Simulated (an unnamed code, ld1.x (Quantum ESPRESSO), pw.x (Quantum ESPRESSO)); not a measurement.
## scandium (Sc): does the ultrasoft potential hold in the solid?

| Quantity | Value |
| --- | --- |
| Element | Sc |
| Generator | ld1.x (Quantum ESPRESSO) 7.5 |
| Type | ultrasoft |
| Functional | PBEsol |
| Relativity | scalar-relativistic |
| Frozen core | [Ar] |
| Valence charge | 3 |
| Reference configuration | 3d1 4s2 4p0 |
| Partial waves | 4s (bound): rcut 3.15, rcutus 3.45 bohr; 4s channel at 0.1 Ry: rcut 3.15, rcutus 3.45 bohr; 4p (bound, empty): rcut 2.85, rcutus 3.45 bohr; 4p channel at 4.4 Ry: rcut 2.85, rcutus 3.45 bohr; 3d (bound): rcut 2.25, rcutus 2.95 bohr; 3d channel at 0.65 Ry: rcut 2.25, rcutus 2.95 bohr |
| Local potential | all-electron potential smoothed inside 3.05 bohr (lloc = -1) |
| Core correction | none |
| Augmentation charge | PSQ, inside the norm-conserving radii |

Crystal test: bcc Sc in pw.x 7.5, no spin, 13³ k-points, Fermi–Dirac smearing 0.01 Ry, cutoffs 40/320 Ry. The reference is all-electron LAPW (unnamed code) with the same functional, mesh and smearing; V0 and B0 come from Birch–Murnaghan fits to the pressures at five volumes. Errors are pseudo minus all-electron; Δ is the rms difference of the E(V) curves that follow from these fits, minima aligned, over ±6 % about the mean V0. Mesh and smearing are coarse, so the numbers serve the comparison and aren't converged zero-temperature values; the lattice is a test structure that the element need not adopt.

All-electron: a0 = 3.635 Å (V0 = 24.01 Å³/atom), B0 = 54.6 GPa.

How far does the potential miss the all-electron equation of state?

mean pressure error (GPa): +2.20; a0 (Å): 3.683; a0 error (%): +1.32; B0 error (%): -4.1; Δ (meV/atom): 11.2. The largest radius (3.45 bohr) exceeds half the bond length (2.97 bohr), so the spheres overlap, which is one possible source of error among others. This is a poor potential for the solid.

```
V (Å³/atom)  P all-electron (GPa)  P pseudo (GPa)
     22.786                  3.09            5.51
     23.385                  1.49            3.80
     23.985                  0.05            2.24
     24.585                 -1.25            0.84
     25.184                 -2.42           -0.44
```

At the middle volume, how do free energy and pressure move when the wave cutoff is lowered (ecutrho held at 320 Ry)?

```json
{"cutoff (Ry)": "18", "shift of F (meV/atom)": "+2.0", "shift of P (GPa)": "-0.04"}
{"cutoff (Ry)": "24", "shift of F (meV/atom)": "+0.5", "shift of P (GPa)": "+0.00"}
{"cutoff (Ry)": "32", "shift of F (meV/atom)": "+0.1", "shift of P (GPa)": "-0.00"}
```

The run at the middle volume (84 k-points, 7 iterations) took about 7 s on one core of a shared host (Neoverse-V1, 32 threads, 247 GiB, load 13).
